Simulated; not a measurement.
BaCaS2 as one 4-atom ordering (R-3m) on the rocksalt lattice, relaxed with r2SCAN in a plane-wave code. It is trigonal, R-3m (No. 166); a = 4.275 Å, c = 21.125 Å in the conventional setting, 27.86 Å³ an atom. Ca has 6 S at 2.92 Å; Ba has 6 S at 3.15 Å; S has 3 Ca at 2.92 Å and 3 Ba at 3.15 Å.

The axes x, y and z are those of this cell:
```
Ca Ba S
1.0
     2.13736    1.23401    7.04183
    -2.13736    1.23401    7.04183
     0.00000   -2.46801    7.04183
Ca Ba S
1 1 2
Direct
  0.00000 0.00000 0.00000
  0.50000 0.50000 0.50000
  0.25909 0.25909 0.25909
  0.74091 0.74091 0.74091
```

Unstrained: The PBE gap is indirect, 2.119 eV (Γ to F), below the direct gap of 2.555 eV at F. With r2SCAN the valence top lies at Γ and the conduction bottom at F, 2.491 eV higher; the smallest vertical gap, at F, is 2.936 eV. Meshes: PBE 8×8×8, r2SCAN 8×8×8. Strains are changes of length per length, and xy shears are angles. After each strain the atoms were relaxed again with r2SCAN within the symmetry that the strain leaves, so tilts or polar shifts that break it weren't tested; points keep the names that they have in the unstrained zone. Values at 0 K without nuclear motion; spin polarisation is off, and the phase may be a hypothetical one.

Q: Apply xy shear, engineering strain (angle) +1.0 %. How far does the gap move, against the unstrained cell?

A: PBE: the gap goes from 2.119 to 2.118 eV (-0.001 eV); with r2SCAN the top three valence levels at Γ, grouped 1+2 from the top over 80 meV, become 1+1+1 over 94 meV. r2SCAN: the gap goes from 2.491 to 2.490 eV (-0.001 eV). The r2SCAN energy rises by 0.3 meV an atom.

Spin-orbit coupling is left out.

The splittings at Γ are without spin-orbit coupling, which regroups them where it is of like size or larger.

Wall times with 4 atoms in the input: PBE single point, 13 s on 4 threads; PBE band structure, 13 s on 2 threads; PBE relaxation, 20 s on 2 threads; r2SCAN single point (2 runs), 29 to 33 s each on 2 to 4 threads; r2SCAN relaxation, 52 s on 2 threads. They ran on Arm Neoverse N1 (where recorded). Launch command of the longest: `dft run input.yaml --threads 2 --pin off --max-ram 2211MiB --backend cpu --events-out ev --progress --plain --runs-dir out`. This isn't a like-for-like benchmark. Some hosts were shared, and the program was a development build.
